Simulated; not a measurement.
Theory: DFT PBE, scalar-relativistic, plane waves, PAW, and for the lanthanide a 4f-in-core norm-conserving potential. Settings: cutoff 660 eV, Γ-centred meshes spaced at most about 0.3 Å⁻¹, and about 0.25 Å⁻¹ or finer for metals (2π included), Gaussian smearing. No spin polarisation.

These are static total energies at zero pressure.

Two relaxed structures of Pr2B:

1.

```xyz
3
Lattice="3.8607 0.0000 0.0000 -1.9304 3.3435 0.0000 0.0000 0.0000 6.7234" Properties=species:S:1:pos:R:3 pbc="T T T"
Pr    0.0000    2.2290    1.4962
Pr    1.9304    1.1145    5.2272
B     0.0000    0.0000    0.0000
```

2.

```xyz
6
Lattice="1.9084 -6.0001 0.0000 1.9084 6.0001 0.0000 0.0000 0.0000 6.7153" Properties=species:S:1:pos:R:3 pbc="T T T"
Pr    0.0000    0.0000    0.0000
Pr    0.0000    0.0000    3.3577
Pr    1.9084    2.7609    5.0365
Pr    1.9084   -2.7609    1.6788
B     1.9084   -1.2772    5.0365
B     1.9084    1.2772    1.6788
```

Question: Which is lower in energy, and by how much?

Answer: Cell 1 is lower, by 19 meV/atom. Cell 1 has the anti-cadmium iodide type, space group P-3m1 (No. 164), 28.9 Å³/atom and no gap on its mesh; cell 2 has space group Cmcm (No. 63), 25.6 Å³/atom and no gap. Counting B atoms around Pr (those within 1.25 times the shortest such distance or 1.15 times the sum of covalent radii; a slash parts the counts of unlike sites), cell 1 has Pr 3 and cell 2 has Pr 2/4. The lower one is the more open, so pressure narrows the difference. Even the lower one lies +0.17 eV/atom against the reference forms of the elements (uncorrected), so neither is stable at this level. Both come from invented guesses.

The k mesh leaves some 4 meV/atom of noise in the energy of each metallic cell. Cells relaxed within their symmetry can be saddle points.

The lanthanide is trivalent by construction, without f bands, f moments or other valences.
